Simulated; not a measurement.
# Charge transition levels of N started on a F site in rocksalt NaF

Supercell of 64 atoms (a = 9.260 Å, b = 9.260 Å, c = 9.260 Å, α = 90.00°, β = 90.00°, γ = 90.00°), the single k point (¼, ¼, ¼) without its symmetry partners, the program with PAW and plane waves, without spin–orbit coupling. Each charge state was relaxed with PBEsol; other functionals are single points on PBEsol atoms unless said otherwise; where several starts ran, each row takes the lowest. The valence top and gap of the host come from its small cell on a dense mesh, with the band extrema sought between the mesh points, lined up by the mean potential. Energies hold the monopole and alignment terms (assumed dielectric constant 5.1) and put the Fermi level at the host's valence top.

PBEsol (host gap 6.20 eV):

```csv
charge,energy less that of q = 0 (eV),moment (μB),nearest atoms to the placed atom or the middle of the vacant sites (Å)
0,0.000,2.0,"Na 2.39, Na 2.39, Na 2.39, Na 2.39, Na 2.39, Na 2.40"
−1,4.771,1.0,"Na 2.29, Na 2.29, Na 2.30, Na 2.30, Na 2.30, Na 2.30"
−2,11.568,0 (no spin),"Na 2.24, Na 2.24, Na 2.24, Na 2.24, Na 2.24, Na 2.24"
```

Task: Where do the PBEsol transition levels lie? A level (q/q′) is [E(q′) − E(q)]/(q − q′).

Result: Among the charges computed, from the valence top: (0/−1) at 4.77 eV; (−1/−2) at 6.80 eV, above the gap.

Task: With a host gap of 8.50 eV, estimate where HSE06 (atoms relaxed with HSE06) puts the levels of the charges 0, −1, −2.

Result: Among the charges computed, from the valence top: (0/−1) at 6.66 eV; (−1/−2) at 8.97 eV, above the gap.

HSE06 (atoms relaxed with HSE06) (host gap 8.50 eV):

| charge | energy less that of q = 0 (eV) | moment (μB) | nearest atoms to the placed atom or the middle of the vacant sites (Å) |
| --- | --- | --- | --- |
| 0 | 0.000 | 2.0 | Na 2.39, Na 2.39, Na 2.39, Na 2.39, Na 2.39, Na 2.40 |
| −1 | 6.665 | 1.0 | Na 2.29, Na 2.29, Na 2.29, Na 2.29, Na 2.29, Na 2.29 |
| −2 | 15.632 | 0 (no spin) | Na 2.23, Na 2.23, Na 2.23, Na 2.23, Na 2.23, Na 2.23 |

HSE06 (host gap 8.50 eV):

```csv
charge,energy less that of q = 0 (eV),moment (μB),nearest atoms to the placed atom or the middle of the vacant sites (Å)
0,0.000,2.0,"Na 2.39, Na 2.39, Na 2.39, Na 2.39, Na 2.40, Na 2.40"
−1,6.671,1.0,"Na 2.29, Na 2.29, Na 2.29, Na 2.29, Na 2.30, Na 2.30"
−2,15.707,0 (no spin),"Na 2.25, Na 2.25, Na 2.25, Na 2.25, Na 2.25, Na 2.25"
```

Task: Where do the HSE06 transition levels lie? A level (q/q′) is [E(q′) − E(q)]/(q − q′).

Result: Among the charges computed, from the valence top: (0/−1) at 6.67 eV; (−1/−2) at 9.04 eV, above the gap.

r²SCAN (host gap 7.15 eV):

| charge | energy less that of q = 0 (eV) | moment (μB) | nearest atoms to the placed atom or the middle of the vacant sites (Å) |
| --- | --- | --- | --- |
| 0 | 0.000 | 2.0 | Na 2.39, Na 2.39, Na 2.39, Na 2.39, Na 2.40, Na 2.40 |
| −1 | 5.509 | 1.0 | Na 2.29, Na 2.29, Na 2.29, Na 2.29, Na 2.30, Na 2.30 |
| −2 | 13.372 | 0 (no spin) | Na 2.25, Na 2.25, Na 2.25, Na 2.25, Na 2.25, Na 2.25 |

Task: Where do the r²SCAN transition levels lie? A level (q/q′) is [E(q′) − E(q)]/(q − q′).

Result: Among the charges computed, from the valence top: (0/−1) at 5.51 eV; (−1/−2) at 7.86 eV, above the gap.

Task: By HSE06 the formation energies against the elements at the valence top are 8.73 eV (q = 0), 15.39 eV (q = −1), 24.43 eV (q = −2). Which of these states is stable with the Fermi level 6.38 eV above the valence top?

Result: E(q) + q·E_F gives 8.73 eV (q = 0), 9.01 eV (q = −1), 11.67 eV (q = −2), so q = 0 (charges beyond the list could lie lower).

A level within a few tenths of an eV of an edge may be shallow, or near the edge only because that functional's gap is too small. A cell of this size at one k point can't place a shallow carrier.

Semilocal functionals tend to spread a hole or an electron that a hybrid traps, and a hybrid on PBEsol atoms lacks the distortion that traps it.

A level outside the gap means that one of its two charge states isn't stable for a Fermi level in the gap, in this cell.

Nitrogen on the fluorine site is a very deep acceptor: all three functionals put (0/−1) high in the gap, so it can't supply holes to the valence band by thermal ionisation. In the ionic picture the neutral defect is N⁻ with a 2p⁴ shell, and its moment of 2.0 μB fits the Hund's-rule triplet; one more electron gives 2p⁵ and 1.0 μB. The levels lie far above the fluorine-derived valence top because nitrogen's lower nuclear charge binds its 2p electrons more weakly, and each added electron is repelled by an already anionic centre. A full N³⁻ shell, familiar from nitrides, probably lacks sufficient Madelung stabilisation on a site meant for a monovalent anion. The sodium neighbours move inward with each added electron, as expected from their stronger attraction to a more negative centre. Relaxing with HSE06 instead of PBEsol hardly moves (0/−1), which suggests that the semilocal geometry already describes this compact 2p state well. The energies alone don't show whether nitrogen would stay on this site or pair with a fluorine vacancy.

Wall time of the runs, where recorded: PBEsol single point (5 runs), 0.2 to 20 s each on 7 to 8 threads, plus one NVIDIA GB300 GPU for one of the runs; PBEsol relaxation (3 runs, 64 atoms), 3.2 to 6.9 s each on one NVIDIA GB200 GPU, with 8 threads; r2SCAN single point (8 runs), 0.5 to 41 s each on 2 to 8 threads, plus one NVIDIA GB200 or GB300 or H100 GPU for 4 of the runs; HSE06 relaxation (5 runs, 64 atoms), 12 to 27 s each on one NVIDIA GB200 or GB300 GPU, with 8 threads; HSE06 single point (8 runs), 4.3 s to 4 min each on 2 to 8 threads, plus one NVIDIA GB200 or GB300 or H100 GPU for 4 of the runs. They ran on 2 to 8 threads of AMD EPYC 7R13 or Arm Neoverse V2 (where recorded), plus one NVIDIA GB200 or GB300 or H100 GPU for 17 of the runs. The times give a sense of scale, and aren't a controlled comparison. Some machines were shared with other jobs. The program was a development build.
